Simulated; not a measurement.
**Energy ranking of Mg2BeSeO2 structures**

Computed with DFT PBE, scalar-relativistic, plane waves, PAW. Settings: cutoff 420 eV, Γ-centred meshes spaced at most about 0.3 Å⁻¹, and about 0.25 Å⁻¹ or finer for metals (2π included), Gaussian smearing. No spin polarisation.

Energies over the elements count from the elements' standard structures at the same level (O₂ as a molecule), with no fitted energy shifts.

These are static total energies at zero pressure. The comparison covers the computed candidates alone. No dispersion correction is applied, so the spacing and binding between layers, chains or molecules are poorly described (P-4m2, Pmmm), and this can change margins and order among such cells. The zero gap of P-4m2 may come from the functional, which often closes small gaps. The reference form of Se is held partly by dispersion forces, which this level lacks.

Invented guesses were relaxed alike, and ends that match in structure were merged. ΔE counts from the first row. Coordination counts O or Se atoms around Be and Mg (for each partner element, those within 1.25 times its shortest distance or 1.15 times the sum of covalent radii, where it is the nearest in units of that sum or under 1.3; a plus sign parts groups by distance over the sum of covalent radii; the shortest distance is added where it exceeds 1.18 times the sum of covalent radii). The ends were matched against large subsets of the Crystallography Open Database and the Materials Project, so a missing match doesn't prove that a structure is unreported.

| # | reached from | type and space group | atoms | Å³/atom | coordination | ΔE (meV/atom) | gap on mesh (eV) | in databases |
| --- | --- | --- | --- | --- | --- | --- | --- | --- |
| 1 | random cell | P4/mmm (No. 123) | 6 | 12.0 | Mg 8, Be 4 | 0 | 0.00 | no match |
| 2 | Nd2FeSi2Ru type (P-4m2) | P-4m2 (No. 115) | 6 | 15.7 | Mg 5, Be 4 | 251 | 0.00 | no match |
| 3 | LiCa2NiN2 type (Pmmm) | Pmmm (No. 47) | 6 | 17.3 | Mg 2, Be 2 | 560 | 0.00 | no match |
| 4 | CeAlCu2Ni2 type (Cmmm) | Cmmm (No. 65) | 6 | 15.6 | Mg 4+1, Be 4 from 3.0 Å | 628 | 0.00 | no match |

The lowest: Space group P4/mmm (No. 123), tetragonal, a = 3.507 Å, c = 5.880 Å. Mg has 4 O at 2.20 Å, 1 Mg at 2.65 Å, 4 Be at 2.81 Å and 4 Se at 2.96 Å; Be is surrounded by 4 O at 1.75 Å, 8 Mg at 2.81 Å and 2 Se at 2.94 Å; Se has 2 Be at 2.94 Å and 8 Mg at 2.96 Å; O has 2 Be at 1.75 Å and 4 Mg at 2.20 Å. Its energy over the elements is −1.80 eV/atom. A negative formation energy is needed for stability but isn't enough: competing phases decide. An observed structure of this formula, if there is one, may be missing.

```xyz
6
Lattice="3.5066 0.0000 0.0000 0.0000 3.5066 0.0000 0.0000 0.0000 5.8796" Properties=species:S:1:pos:R:3 pbc="T T T"
Mg    0.0000    0.0000    4.5559
Mg    0.0000    0.0000    1.3237
Be    1.7533    1.7533    0.0000
Se    1.7533    1.7533    2.9398
O     0.0000    1.7533    0.0000
O     1.7533    0.0000    0.0000
```

The second: Space group P-4m2 (No. 115), tetragonal, a = 3.066 Å, c = 10.033 Å. Mg is surrounded by 5 O at 2.10–2.17 Å; Be has 4 Se at 2.17 Å; around Se lie 4 Be at 2.17 Å; O has 5 Mg at 2.10–2.17 Å. Counting O or Se atoms around Be and Mg, the first has Mg 8, Be 4 and the second has Mg 5, Be 4. Cells relaxed within their symmetry can be saddle points. Some types were kept out of the candidates beforehand, so the set may lack a known form.
